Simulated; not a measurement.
All numbers below come from DFT PBE, scalar-relativistic, plane waves, PAW. Cutoff 420 eV, Γ-centred meshes of about 0.25 Å⁻¹ or finer for metals and 0.3 Å⁻¹ for insulators (2π included), Gaussian smearing. No spin polarisation.

These are static total energies at zero pressure.

Two relaxed structures of LiLaCdAs2:

A.

Space group P3m1 (No. 156). a = 4.431 Å, b = 4.431 Å, c = 7.148 Å, α = 90.00°, β = 90.00°, γ = 120.00°
| atom | site | symmetry | x | y | z |
| --- | --- | --- | --- | --- | --- |
| Li | 1a | 3m. | 0.0000 | 0.0000 | 0.3677 |
| La | 1b | 3m. | 0.3333 | 0.6667 | 0.0101 |
| Cd | 1c | 3m. | 0.6667 | 0.3333 | 0.6183 |
| As | 1c | 3m. | 0.6667 | 0.3333 | 0.2424 |
| As | 1a | 3m. | 0.0000 | 0.0000 | 0.7615 |

B.

Space group I-4m2 (No. 119). a = 4.110 Å, b = 4.110 Å, c = 13.192 Å, α = 90.00°, β = 90.00°, γ = 90.00°
```
atom  site  symmetry       x       y       z
  Li    2c      -4m2  0.0000  0.5000  0.2500
  La    2a      -4m2  0.0000  0.0000  0.0000
  Cd    2d      -4m2  0.5000  0.0000  0.2500
  As    4e      2mm. 0.5000  0.5000  0.1135
```

Question: Which is lower in energy, and by how much?

Answer: A is lower, by 112 meV/atom. A has space group P3m1 (No. 156), 24.3 Å³/atom and a gap of 0.92 eV on its mesh; B has space group I-4m2 (No. 119), 22.3 Å³/atom and no gap. Counting As atoms around Cd, La and Li (those within 1.25 times the shortest such distance or 1.15 times the sum of covalent radii), A has Li 4, La 6, Cd 4 and B has Li 4, La 8, Cd 4. The lower one is the more open, so pressure narrows the difference. In A, Li has 4 As at 2.71–2.81 Å, 3 Cd at 3.12 Å and 3 La at 3.62 Å; around La lie 6 As at 3.05–3.11 Å, 3 Li at 3.62 Å and 3 Cd at 3.79 Å; Cd has 4 As at 2.69–2.76 Å, 3 Li at 3.12 Å and 3 La at 3.79 Å; As on its first site has 1 Cd at 2.69 Å, 3 Li at 2.71 Å and 3 La at 3.05 Å; 1 more site not described. In B, Li is surrounded by 4 As at 2.73 Å and 4 Cd at 2.91 Å; La has 8 As at 3.27 Å; Cd has 4 As at 2.73 Å and 4 Li at 2.91 Å; As has 2 Cd at 2.73 Å, 2 Li at 2.73 Å, 1 As at 3.00 Å and 4 La at 3.27 Å. Both come from trial cells of a structure search.

Kohn–Sham gaps at this level usually fall short of measured ones. With atoms moved at random, A came back. B had no clear such test and can be a saddle point.

Wall-clock times, where recorded: PBE cell relaxation (2 runs, 5 atoms), 41 s to 2.7 min each on one thread; PBE phonon run, 7.3 min on 3 threads. They ran on Intel Xeon at 2.7 GHz. Launch command of the longest: `dft run input.yaml --threads 3 --pin off --max-ram 7680MiB --backend cpu --events-out ev --progress --plain --runs-dir out`. Each time covers all that its run computed. The hosts were shared, and the program was a development build.
